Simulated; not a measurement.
## Settings compared: CaGe2Au2

Run with:

```bash
dft run input.yaml --threads 1 --pin off --max-ram 2560MiB --backend cpu --events-out ev --progress --plain --runs-dir out
```

Input:

```yaml
crystal:
  lattice:
    - [-2.27195929, 6.58329901, 5.01340141]
    - [4.47869811, -0.03819153, 0.02137211]
    - [2.19557623, 2.19189512, -5.04318124]
  atoms:
    - { symbol: Ca, position: [0.99231, 0.982498, 0.993443] }
    - { symbol: Ca, position: [0.499461, 0.02261, 0.458752] }
    - { symbol: Au, position: [0.375131, 0.261017, 0.829565] }
    - { symbol: Au, position: [0.856927, 0.322378, 0.31666] }
    - { symbol: Au, position: [0.13139, 0.798817, 0.585233] }
    - { symbol: Au, position: [0.625985, 0.729248, 0.155357] }
    - { symbol: Ge, position: [0.21369, 0.37606, 0.431945] }
    - { symbol: Ge, position: [0.691631, 0.32906, 0.937751] }
    - { symbol: Ge, position: [0.284057, 0.573367, 0.045658] }
    - { symbol: Ge, position: [0.781758, 0.587658, 0.544695] }
kpoints:
  mp_grid: { grid: [3, 5, 4], shift: [0.0, 0.0, 0.0] }
magnetization:
  spin_polarized: false
scf:
  occupations: { method: fermi_dirac }
hamiltonian:
  pseudopotentials: { kind: paw }
  xc: r2scan
basis:
  ecutwfc: 500
output:
  forces: true
  stress: true
  eigenvalues: true
```

Origin of the cell: a known structure type with other elements, at an estimated volume, so it need not be a known compound.

The smearing width isn't typed, so it takes its default of 0.1 eV.

Output of this run (shortened):

```
SCF iter   1: F=—  HF=-73511.333980 eV  Δρ=9.84e-3  dr2=2.73e-1  dr2_τ=8.72e-2  defer=82
SCF iter   2: F=—  HF=-73511.428589 eV  Δρ=3.98e-3  dr2=6.38e-2  dr2_τ=4.34e-3  defer=137
SCF iter   3: F=—  HF=-73511.420606 eV  Δρ=1.87e-3  dr2=1.55e-2  dr2_τ=3.46e-4  defer=137
SCF iter   4: F=—  HF=-73511.418478 eV  Δρ=7.09e-4  dr2=2.35e-3  dr2_τ=1.21e-4  defer=137
SCF iter   5: F=—  HF=-73511.417816 eV  Δρ=3.38e-4  dr2=3.54e-4  dr2_τ=1.38e-5  defer=137
SCF iter   6: F=—  HF=-73511.417812 eV  Δρ=9.74e-5  dr2=1.83e-5  dr2_τ=1.15e-6  defer=137
SCF iter   7: F=—  HF=-73511.417648 eV  Δρ=2.98e-5  dr2=2.83e-6  dr2_τ=1.18e-7  defer=137
SCF iter   8: F=—  HF=-73511.417649 eV  Δρ=1.28e-5  dr2=5.10e-7  dr2_τ=1.99e-8  defer=137
SCF iter   9: F=—  HF=-73511.417649 eV  Δρ=5.53e-6  dr2=1.07e-7  dr2_τ=4.17e-9
SCF iter  10: F=-73511.417649 eV  HF=-73511.417649 eV  Δρ=2.48e-6  dr2=2.82e-8  dr2_τ=8.54e-10
SCF 1 converged in 10 iterations: F = -73511.417649 eV  dr2 = 2.82e-8
SCF converged after 10 iterations
Free energy (F): -73511.417649 eV
Harris-Foulkes:  -73511.417649 eV  (|F-HF|=5.82e-9)
Internal energy: -73511.313680 eV  (E = F + TS)
E sigma→0 (E₀):  -73511.365664 eV
Entropy (-TS):   -0.103968 eV (-10.397 meV/atom)
Fermi energy:    13.677189 eV
--- Per-component energies (eV) ---
  E_band       = -2031.247393
  E_kinetic    = 3433.682780
  E_local      = -20575.473196  (includes V_loc(G=0)·N_el)
  E_nonlocal   = 2101.106717
  E_hartree    = 8853.706195
  E_xc         = -1431.517148
  E_vxc        = -1903.505018  (∫ρ·V_xc dr)
  E_paw        = -48784.645279  (= ΣΔE_a)
  E_vpaw       = -2920.012790  (= ΣTr[D̂ρ^β])
  E_aug_tail   = 0.002940  (compensation charges beyond the density's cutoff)
  E_vtau       = 125.543242  (kinetic-family band-sum trace: ∫τ·v_τ [+ j·A + Jᵃ·Aᵃ] dr)
  E_ewald      = -17102.687002
  E_core_change = -5.489688  (= ΣΔE_core)
  E_smearing   = -0.103968  (= −TS)
  Σ components = -73511.417649   (vs F -73511.417649, Δ=0.00e0)
--- Forces (eV/Å), atoms counted from 1 ---
  atom   1  Ca     0.042853    -0.077432     0.479022
[… 4 lines left out …]
  atom   6  Au     0.236470    -3.754707     1.345670
  atom   7  Ge     1.215861    -2.739921     1.023423
  atom   8  Ge    -0.132059    -2.754864     2.209216
  atom   9  Ge     0.401752     0.472701     0.832435
  atom  10  Ge     1.307066     3.755401    -2.351415
  max |Σ_I F_I| component: 7.26e-5 eV/Å
--- Stress (GPa, compression-positive) ---
        6.108555       0.296439      -0.185881
        0.296439      13.321016      -7.472531
       -0.185881      -7.472531       9.980433
  P = ⅓ Tr σ = 9.8033 GPa (98.033 kbar)
```

The same input was run again with these changes:

1. `scf.occupations.method` fermi_dirac → gaussian; `scf.occupations.width` default → 0.3; `scf.algorithm` default → direct_min; `crystal.symmetry` default → { detect: false }
2. `accuracy` default → medium; `magnetization` { spin_polarized: false } → { spin_polarized: true } (starts: ferro); typed moments: Ca1 2, Ca2 2, Au3 1, Au4 3, Au5 3, Au6 1, Ge7 3, Ge8 2, Ge9 2, Ge10 1
3. `scf.occupations.method` fermi_dirac → gaussian; `scf.occupations.width` default → 0.3
4. `scf.occupations.method` fermi_dirac → gaussian; `scf.occupations.width` default → 0.15; `total_charge` default → -1

```
 run        end  SCF iterations  P (GPa)  max force component (eV/Å)  moment (μB)  ΔE(σ→0) (meV/atom)
base  converged              10     9.80                       3.758            –                   0
   1  converged               7     9.83                       3.760            –               -0.13
   2  converged              19     9.80                       3.758         0.00                0.00
   3  converged              10     9.83                       3.760            –               -0.13
   4  converged              10        –                       3.891            –                   –
```

Energies are compared only where functional, datasets, charge and starting cell are the same.

Caveats of the base run: no spin-orbit coupling, though heavy elements are present; the k mesh is coarse if the cell is a metal.

Run 1: wide smearing.
Run 2: a starting moment was lost.
Run 3: wide smearing.
Run 4: charged cell with a uniform background, whose pressure depends on convention; no moments, though an odd count or open d shells may carry them.

Time of the base run: 45 s of wall time on 1 CPU thread(s) of a shared host, from the program's own first density.
